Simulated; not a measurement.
**LaVO3 (Pm-3m): the equilibrium volume**

At what volume is LaVO3 (Pm-3m) free of pressure? The cell was built by placing the elements on the sites of a structure type; the runs don't test whether it is the stable form.

Method: DFT PBEsol+U (U_eff = 3.2 eV on V 3d), scalar-relativistic, plane waves, PAW.

3 further runs of the same task are left out: 2 that didn't finish, 1 set aside as unsound or not needed.

**1. Starting point**

It takes space group Pm-3m (No. 221, cubic). Conventional cell: a = 3.923 Å, b = 3.923 Å, c = 3.923 Å, α = 90.00°, β = 90.00°, γ = 90.00°. La (site symmetry m-3m) has 12 O at 2.77 Å in its first shell of neighbours. Around V (site symmetry m-3m) lie 6 O at 1.96 Å. Around O (site symmetry 4/mmm) lie 2 V at 1.96 Å and 4 La at 2.77 Å.

Structure file:

```cif
data_structure
_symmetry_space_group_name_H-M 'P 1'
_symmetry_Int_Tables_number 1
_cell_length_a 3.9230
_cell_length_b 3.9230
_cell_length_c 3.9230
_cell_angle_alpha 90.000
_cell_angle_beta 90.000
_cell_angle_gamma 90.000
_cell_volume 60.37
loop_
_atom_site_label
_atom_site_type_symbol
_atom_site_fract_x
_atom_site_fract_y
_atom_site_fract_z
_atom_site_occupancy
La1 La 0.00000 0.00000 0.00000 1
V1 V 0.50000 0.50000 0.50000 1
O1 O 0.00000 0.50000 0.50000 1
O2 O 0.50000 0.50000 0.00000 1
O3 O 0.50000 0.00000 0.50000 1
```

The moments start at V 2.00 μB.

**2. At the starting volume (PBEsol+U, 6×6×6 mesh)**

input.yaml reads:

```yaml
crystal:
  lattice:
    - [3.92299076, 0.0, 0.0]
    - [0.0, 3.92299076, 0.0]
    - [0.0, 0.0, 3.92299076]
  atoms:
    - { symbol: La, position: [0.0, 0.0, 0.0] }
    - { symbol: V, position: [0.5, 0.5, 0.5], spin: 2.0 }
    - { symbol: O, position: [0.0, 0.5, 0.5] }
    - { symbol: O, position: [0.5, 0.5, 0.0] }
    - { symbol: O, position: [0.5, 0.0, 0.5] }
basis:
  ecutwfc: 420
kpoints:
  mp_grid: { grid: [6, 6, 6] }
hamiltonian:
  xc: pbesol
  hubbard: { sites: [{ species: V, l: d, u_eff: 3.25 }] }
scf:
  occupations: { method: gaussian, width: 0.1 }
  lower_state_search: "off"
output:
  forces: true
  stress: true
  eigenvalues: true
  populations: true
magnetization:
  spin_polarized: true
```

The run is started by

```sh
$ dft run input.yaml --threads 8 --pin off --max-ram 14336MiB --backend cpu --events-out ev --progress --plain --runs-dir out
```

Standard output, cut to the lines that bear on the results:

```text
Warning: RAYON_NUM_THREADS=8 ignored (pool sized by the plan → 8); use --threads N
La: projections on atomic orbitals take those of the free atom [Kr 4d10] 4f0 5s2 5p6 5d1 6s2, of charge +0.00 (hamiltonian.pseudopotentials.projection_atoms); the dataset's partial waves leave at most 1.9e-5 of an orbital's norm unspanned inside its sphere
V: projections on atomic orbitals take those of the free atom [Ne] 3s2 3p6 3d3 4s2, of charge +0.00 (hamiltonian.pseudopotentials.projection_atoms); the dataset's partial waves leave at most 5.8e-7 of an orbital's norm unspanned inside its sphere
O: projections on atomic orbitals take those of the free atom [He] 2s2 2p4, of charge +0.00 (hamiltonian.pseudopotentials.projection_atoms); the dataset's partial waves leave at most 1.9e-8 of an orbital's norm unspanned inside its sphere
[...]
Pseudopotentials: kind: paw
Pseudopotential: La, paw, valence charge 11, recommended cutoff 420 eV (normal), La.paw
Pseudopotential: V, paw, valence charge 13, recommended cutoff 420 eV (normal), V.paw
Pseudopotential: O, paw, valence charge 6, recommended cutoff 420 eV (normal), O.paw
Functional definition: PBEsol
[...]
Crystal: 5 atoms, lattice volume = 60.374 Å³
Basis set: ecut = 420 eV, 1189 PW (Γ), exchange–correlation on 54×54×54 points (8 copies of the dense FFT grid, shifted against one another)
Bands: 27, of which v1, the nominal top of the filled ones, is band 21 counted from 1 (20 counted from 0)
[...]
SCF converged after 14 iterations
Magnetization: 2.0000 μB (22.0000 up, 20.0000 down)
Absolute magnetization: 2.1821 μB (∫|ρ↑−ρ↓|, with the PAW one-centre terms)
Spin contamination: 0.0441 ħ² per cell (⟨S²⟩ above its minimum at these occupations)
Per-site moments (μB) at R_I (Å): [(0.054724998165515466, 1.1442640146828693), (1.4715767552061536, 0.80911684425), (-0.027523278941753156, 0.80911684425), (-0.02752327894175282, 0.80911684425), (-0.027523278941752643, 0.80911684425)]
Free energy (F): -10733.438843 eV
[...]
E sigma→0 (E₀):  -10733.432813 eV
Entropy (-TS):   -0.012059 eV (-2.412 meV/atom)
Fermi energy:    14.100056 eV
[...]
--- Forces (eV/Å), atoms counted from 1 ---
  atom   1  La    -0.00000000     0.00000000     0.00000000
  atom   2  V      0.00000000     0.00000000     0.00000000
  atom   3  O      0.00000000     0.00000000     0.00000000
  atom   4  O      0.00000000    -0.00000000     0.00000000
  atom   5  O      0.00000000    -0.00000000     0.00000000
[...]
--- Stress (GPa, compression-positive) ---
       -5.516095       0.000000       0.000000
       -0.000000      -5.516095       0.000000
        0.000000       0.000000      -5.516095
  P = ⅓ Tr σ = -5.5161 GPa (-55.161 kbar)
--- Band table (eV; the first three rows and the last of 40) ---
[... band rows left out ...]
[...]
Occupation matrices written to <dir>
--- Löwdin populations: 5 sites ---
  site symbol       q [e]    m [muB]
     0     La     10.0594     0.1159
     1      V     11.7627     1.9862
     2      O      6.6787    -0.0393
     3      O      6.6787    -0.0393
     4      O      6.6787    -0.0393
  spilling = 0.003379 (of n_electrons = 42.000000)
```

Wall time 1.9 s (8 threads of Arm Neoverse V1, shared host); peak memory 0.51 GiB.

Read off: volume 12.075 Å³/atom, pressure -5.52 GPa, metallic, spin moments in the atoms' spheres La 0.05; V 1.47 μB.

(Part 1 of 2 ends here.)
